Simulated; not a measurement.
5 insulators computed with a PAW code: gaps on the r2SCAN cells, dielectric constants (means over directions) by perturbation theory with PBEsol on its own cells. No spin polarisation and no zero-point or thermal motion.

```csv
solid,"gap, HSE06 (eV)",ε∞,ε⁰,principal values of ε⁰
Li2O (antifluorite),6.65,2.9,7.5,7/7/7
MgO (rocksalt),6.54,3.2,10.4,10/10/10
CaO (rocksalt),5.31,3.9,15.7,16/16/16
SrO (rocksalt),4.79,3.9,19.8,20/20/20
HfO2 (fluorite),5.41,5.4,36.8,37/37/37
```

Problem. How much of each static constant comes from the ions?

Solution. ε⁰ − ε∞, and its share of ε⁰: Li2O (antifluorite) 4.6 (61 %); MgO (rocksalt) 7.2 (69 %); CaO (rocksalt) 11.8 (75 %); SrO (rocksalt) 15.9 (80 %); HfO2 (fluorite) 31.4 (85 %).

Problem. Which offers the best trade of gap against dielectric constant, by the product E_g × ε⁰?

Solution. HfO2 (fluorite) 199; SrO (rocksalt) 95; CaO (rocksalt) 83; MgO (rocksalt) 68; Li2O (antifluorite) 50 (eV). HfO2 (fluorite) leads; band offsets, defects and phase stability (only zone-centre modes were computed), which decide a real choice, aren't in these numbers.

Problem. How thick may a film of Li2O (antifluorite) be for an equivalent oxide thickness of 1.0 nm (3.9 for amorphous SiO₂)?

Solution. t = EOT × ε⁰/3.9 = 1.0 × 7.5/3.9 = 1.9 nm.

No spin-orbit coupling is included; it can move band edges with weight on the heavy atoms by tenths of an eV.

The meshes of the hybrids are coarse, so their gaps aren't converged to the digits shown.

Run times: 30 timed runs behind this took 0.32 to 29 s of wall time each (median 2.8 s), on 4 threads of various AMD EPYC and Arm Neoverse processors. Among them: PBE band structure (5 runs), 0.32 to 0.81 s each; HSE06 single point (5 runs), 6.8 to 29 s each. This isn't a like-for-like benchmark. The hosts were shared with other jobs. The program was a development build.
